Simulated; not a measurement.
The calculation used DFT PBE, scalar-relativistic, plane waves, PAW. All cells share a 420 eV cutoff and Γ-centred k meshes spaced at most about 0.3 Å⁻¹ (about 0.25 or finer for metals, 2π included). Spin is collinear.

Each guess is relaxed in cell and atoms at zero pressure, on a coarse mesh first where it starts far from rest and then on a converged one. The steps can't lower the symmetry of the start, but it can rise. Energies are static (0 K, no zero-point motion).

Two unrelaxed guesses for Sr3NbO2:

A.

```cif
data_structure
_symmetry_space_group_name_H-M 'P6/mmm'
_symmetry_Int_Tables_number 191
_cell_length_a 6.0076
_cell_length_b 6.0076
_cell_length_c 4.7980
_cell_angle_alpha 90.000
_cell_angle_beta 90.000
_cell_angle_gamma 120.000
_cell_volume 149.96
loop_
_atom_site_label
_atom_site_type_symbol
_atom_site_symmetry_multiplicity
_atom_site_Wyckoff_symbol
_atom_site_fract_x
_atom_site_fract_y
_atom_site_fract_z
_atom_site_occupancy
Sr1 Sr 3 f 0.50000 0.00000 0.00000 1
Nb1 Nb 1 b 0.00000 0.00000 0.50000 1
O1 O 2 d 0.33333 0.66667 0.50000 1
```

B.

```cif
data_structure
_symmetry_space_group_name_H-M 'Cmmm'
_symmetry_Int_Tables_number 65
_cell_length_a 5.2015
_cell_length_b 11.0047
_cell_length_c 4.0957
_cell_angle_alpha 90.000
_cell_angle_beta 90.000
_cell_angle_gamma 90.000
_cell_volume 234.44
loop_
_atom_site_label
_atom_site_type_symbol
_atom_site_symmetry_multiplicity
_atom_site_Wyckoff_symbol
_atom_site_fract_x
_atom_site_fract_y
_atom_site_fract_z
_atom_site_occupancy
Sr1 Sr 4 j 0.50000 0.35461 0.50000 1
Sr2 Sr 2 b 0.50000 0.00000 0.00000 1
Nb1 Nb 2 a 0.00000 0.00000 0.00000 1
O1 O 4 j 0.00000 0.34503 0.50000 1
```

Question: Do they relax into the same structure? If not, which is lower?

Answer: No. A ends lower, by 0.55 eV/atom. A: P6/mmm at 25.0 Å³/atom → P6/mmm at 22.6 Å³/atom; B: Cmmm at 19.5 Å³/atom → Cmmm at 30.0 Å³/atom. Counting O atoms around Nb and Sr (those within 1.25 times the shortest such distance or 1.15 times the sum of covalent radii, 1.27 where that leaves under three; a plus sign parts nearer from farther groups; the shortest distance is added where it exceeds 1.18 times the sum of covalent radii; a slash parts the counts of unlike sites), the end of A has Sr 4, Nb 6 from 4.0 Å and the end of B has Sr 1/4, Nb 8+4 from 4.4 Å. End of A. Conventional cell: a = 6.934 Å, c = 3.261 Å. Sr is surrounded by 4 O at 2.58 Å, 2 Sr at 3.26 Å, 4 Sr at 3.47 Å and 4 Nb at 3.83 Å; Nb has 2 Nb at 3.26 Å and 12 Sr at 3.83 Å; O has 6 Sr at 2.58 Å. End of B. Conventional cell: a = 7.249 Å, b = 13.166 Å, c = 3.770 Å. Sr on a site of symmetry m2m has 1 O at 2.17 Å, 2 Nb at 3.32 Å, 4 Sr at 3.77–3.79 Å, 2 O at 3.78 Å and 2 Sr at 4.28 Å; Nb is surrounded by 4 Sr at 3.32 Å, 2 Sr at 3.62 Å and 2 Nb at 3.77 Å; O has 1 Sr at 2.17 Å and 2 Sr at 2.52 Å; 1 more site not described.

Ends held by symmetry can be saddle points. The magnetic state reached may not be the lowest. Some types were kept out of the candidates beforehand, so the set may lack a known form.
